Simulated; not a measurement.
# Structure search: one Al₃BP₄ candidate

These are results of DFT PBE, scalar-relativistic, plane waves, PAW, not measurements. Cutoff 420 eV, Gaussian smearing, Γ-centred meshes. Cell and atoms relax first on a coarse mesh, the cell is then made exact in the group found at 0.06 to 0.08 Å, and last on a converged mesh; the steps can't lower the symmetry of their start. No spin polarisation.

A trial structure of Al₃BP₄ was built thus: species swapped into a database cell of ZnCd3Se4 (P-43m, No. 215), with B on the Zn sites, Al on the Cd sites and P on the Se sites. Lengths were set from tabulated atomic sizes, so they are only a guess.

Space group P-43m (No. 215). a = 5.282 Å, b = 5.282 Å, c = 5.282 Å, α = 90.00°, β = 90.00°, γ = 90.00°
```tsv
atom	site	symmetry	x	y	z
Al	3c	-42.m	0.0000	0.5000	0.5000
B	1a	-43m	0.0000	0.0000	0.0000
P	4e	.3m	0.7624	0.7624	0.2376
```

Energies over the elements count from the elements' standard structures at the same level, with no fitted energy shifts. The references include black phosphorus.

Question: Which structure results?

Answer: The symmetry stays P-43m (No. 215). The volume per atom stays near 18.4 Å³. The shortest distance goes from 2.17 Å (B–P) to 2.06 Å (B–P). Conventional cell: a = 5.277 Å. Al has 4 P at 2.37 Å; B is surrounded by 4 P at 2.06 Å; around P lie 1 B at 2.06 Å and 3 Al at 2.37 Å.

```yaml
crystal:
  lattice:
    - [5.27695, 0.00000, 0.00000]
    - [0.00000, 5.27695, 0.00000]
    - [0.00000, 0.00000, 5.27695]
  atoms:
    - { symbol: Al, position: [0.00000, 0.50000, 0.50000] }
    - { symbol: Al, position: [0.50000, 0.50000, 0.00000] }
    - { symbol: Al, position: [0.50000, 0.00000, 0.50000] }
    - { symbol: B, position: [0.00000, 0.00000, 0.00000] }
    - { symbol: P, position: [0.77408, 0.77408, 0.22592] }
    - { symbol: P, position: [0.77408, 0.22592, 0.77408] }
    - { symbol: P, position: [0.22592, 0.77408, 0.77408] }
    - { symbol: P, position: [0.22592, 0.22592, 0.22592] }
```

Question: Give its energy and gap.

Answer:

- Energy over the elements: −0.421 eV/atom
- Gap on the 6×6×6 mesh of the 8-atom cell: 1.04 eV

The last run used Gaussian smearing of 0.02 eV. Kohn–Sham gaps at this level usually fall short of measured ones. The reference form of P is held partly by dispersion forces, which this level lacks. Symmetry constrained the relaxation, so the result can be a saddle point. Another cell of the same search, in Pmn2_1, lies 55 meV/atom lower, so this cell isn't the stable form at this level.

Time and hardware: 3 of the runs behind this (PBE cell relaxation; inputs of 8 to 16 atoms) took 5.3 to 83 s of wall time each, on one thread of Intel Xeon 6975P-C (Granite Rapids). Launch command: `dft run input.yaml --threads 1 --pin off --max-ram 2560MiB --backend cpu --events-out ev --progress --plain --runs-dir out`. The hosts were shared, so the times are rough. The program was a development build.
